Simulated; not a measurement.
## Equation of state of nickel, simple cubic

These are results of DFT, LDA (PW92), plane waves (420 eV) with PAW, scalar-relativistic, not measurements. The PAW files were generated under PBE, with cores re-solved for the functional.

The cell is scaled uniformly from the relaxed one, with fractional coordinates and shape fixed. Energies are extrapolated to zero smearing, pressures are those at the given smearing. Magnetic state: spin not included. Spin polarisation is off; a magnetic state may lie lower.

| V (Å³/atom) | E − E₀ (meV/atom) | P (GPa) |
| --- | --- | --- |
| 10.142 | 119.6 | 32.62 |
| 10.603 | 47.5 | 19.14 |
| 11.064 | 10.0 | 8.44 |
| 11.525 | 0.1 | -0.05 |
| 11.986 | 11.9 | -6.79 |
| 12.447 | 41.0 | -12.14 |
| 12.908 | 83.8 | -16.36 |

Problem. Fit a third-order Birch-Murnaghan equation.

Solution. V₀ = 11.49 Å³/atom, B₀ = 191 GPa, B₀′ = 4.7.

Cost: 7 timed runs behind this took 1.1 to 1.9 s of wall time each (median 1.1 s), on 2 threads of Arm Neoverse V1. The hosts were shared, and the program was a development build.
